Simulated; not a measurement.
Level of theory: DFT PBE, scalar-relativistic, plane waves, PAW. Settings: cutoff 420 eV, Γ-centred meshes spaced at most about 0.3 Å⁻¹, and about 0.25 Å⁻¹ or finer for metals (2π included), Gaussian smearing. No spin polarisation.

These are static total energies at zero pressure.

Question: Order these relaxed structures of BeSeS₃ by energy, lowest first, with the energy over the lowest of them.
A.

```
Be Se S
1.0
     4.33277    0.00000    0.00000
     0.00000    4.33277    0.00000
     0.00000    0.00000    4.33277
Be Se S
1 1 3
Direct
  0.50000 0.50000 0.50000
  0.00000 0.00000 0.00000
  0.50000 0.50000 0.00000
  0.00000 0.50000 0.50000
  0.50000 0.00000 0.50000
```

B.

```
Be Se S
1.0
     3.52745    0.00000    0.00000
     0.00000    3.97544    5.52622
     0.00000   -3.97544    5.52622
Be Se S
1 1 3
Direct
  0.00000 0.48097 0.48097
  0.50000 0.03739 0.03739
  0.50000 0.62483 0.32420
  0.00000 0.16065 0.16065
  0.50000 0.32420 0.62483
```

C.

```
Be Se S
1.0
     4.74015    0.00000    0.00000
     0.00000    4.74015    0.00000
     0.00000    0.00000    4.74015
Be Se S
1 1 3
Direct
  0.50000 0.50000 0.50000
  0.00000 0.00000 0.00000
  0.00000 0.00000 0.50000
  0.00000 0.50000 0.00000
  0.50000 0.00000 0.00000
```

Answer: B (0 meV/atom), A (380 meV/atom), C (952 meV/atom). Forms: B Amm2; A cubic perovskite type, Pm-3m; C cubic perovskite type, Pm-3m. Counting S atoms around Be and Se (those within 1.25 times the shortest such distance or 1.15 times the sum of covalent radii; the shortest distance is added where it exceeds 1.18 times the sum of covalent radii): B has Be 4, Se 2; A has Be 6, Se 12 from 3.1 Å; C has Be 12 from 3.4 Å, Se 6. B holds S–S pairs (shortest 2.39 Å) (bonds between like non-metal atoms; other contacts aren't counted). All come from invented guesses. Even the lowest of the cells shown lies +0.11 eV/atom against the elements.

Weakly bound directions are ill-defined at this level, which has no dispersion term (Amm2), and this can change margins and order among such cells. Cells relaxed within their symmetry can be saddle points. Some candidate types were left out of the draw beforehand, so a known form may be missing.
